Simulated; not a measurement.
# SiC3, before and after

This trial cell of SiC3 was written down by chemical analogy (P6_3/mmc, No. 194). Its size is a guess.

POSCAR.start

```
Si C
1.0
     5.60000    0.00000    0.00000
    -2.80000    4.84974    0.00000
     0.00000    0.00000    7.50000
Si C
4 12
Direct
  0.66667 0.33333 0.25000
  0.00000 0.00000 0.25000
  0.33333 0.66667 0.75000
  0.00000 0.00000 0.75000
  0.63060 0.81530 0.25000
  0.48200 0.96400 0.25000
  0.18470 0.81530 0.25000
  0.18470 0.36940 0.25000
  0.03600 0.51800 0.25000
  0.48200 0.51800 0.25000
  0.81530 0.18470 0.75000
  0.51800 0.03600 0.75000
  0.36940 0.18470 0.75000
  0.51800 0.48200 0.75000
  0.81530 0.63060 0.75000
  0.96400 0.48200 0.75000
```

The calculation used DFT PBE, scalar-relativistic, plane waves, PAW. Cutoff 420 eV, Gaussian smearing, Γ-centred meshes. Cell and atoms relax first on a coarse mesh, the cell is then made exact in the group found at 0.06 to 0.08 Å, and last on a converged mesh; the steps can't lower the symmetry of their start. No spin polarisation.

POSCAR.end

```
Si C
1.0
     5.63549    0.00000    0.00000
    -2.81775    4.88048    0.00000
     0.00000    0.00000    7.27063
Si C
4 12
Cartesian
  2.8177 1.6268 1.8177
  0.0000 0.0000 1.8177
  0.0000 3.2537 5.4530
  0.0000 0.0000 5.4530
  1.2426 3.9711 1.8177
  0.0000 4.6906 1.8177
  -1.2426 3.9711 1.8177
  0.0000 1.8188 1.8177
  -1.2444 2.5352 1.8177
  1.2444 2.5352 1.8177
  4.0603 0.9094 5.4530
  2.8177 0.1899 5.4530
  1.5752 0.9094 5.4530
  1.5733 2.3453 5.4530
  2.8177 3.0616 5.4530
  4.0622 2.3453 5.4530
```

The symmetry stays P6_3/mmc (No. 194). The volume per atom shrinks by 1.8 %, from 12.7 to 12.5 Å³. The shortest distance stays 1.44 Å (C–C).

- Volume per atom: 12.5 Å³
- Density: 2.1 g/cm³
- Energy over the elements: +0.42 eV/atom
- Gap on the 6×6×4 mesh of the 16-atom cell: 0 eV (the bands overlap slightly)

Formation energies are uncorrected and refer to the elements' standard structures at the same level. The separate elements lie lower, so it is unstable against them.

The last run used Gaussian smearing of 0.10 eV. Weakly bound directions are ill-defined at this level, which has no dispersion term. The zero gap may come from the functional, which often closes small gaps, or the cell may be a true semimetal. The reference form of C is held partly by dispersion forces, which this level lacks. Symmetry constrained the relaxation, so the result can be a saddle point. Another cell of the same search, in R-3m, lies 119 meV/atom lower, so this cell isn't the stable form at this level.

Wall-clock times, where recorded: PBE cell relaxation (3 runs, 8 to 16 atoms), 17 to 51 s each; PBE single point (2 runs, 16 atoms), 59 s each. They ran on one thread of Arm Neoverse V2. Launch command: `dft run input.yaml --threads 1 --pin off --max-ram 2560MiB --backend cpu --events-out ev --progress --plain --runs-dir out`. This isn't a like-for-like benchmark. The hosts were shared with other jobs. The program was a development build.
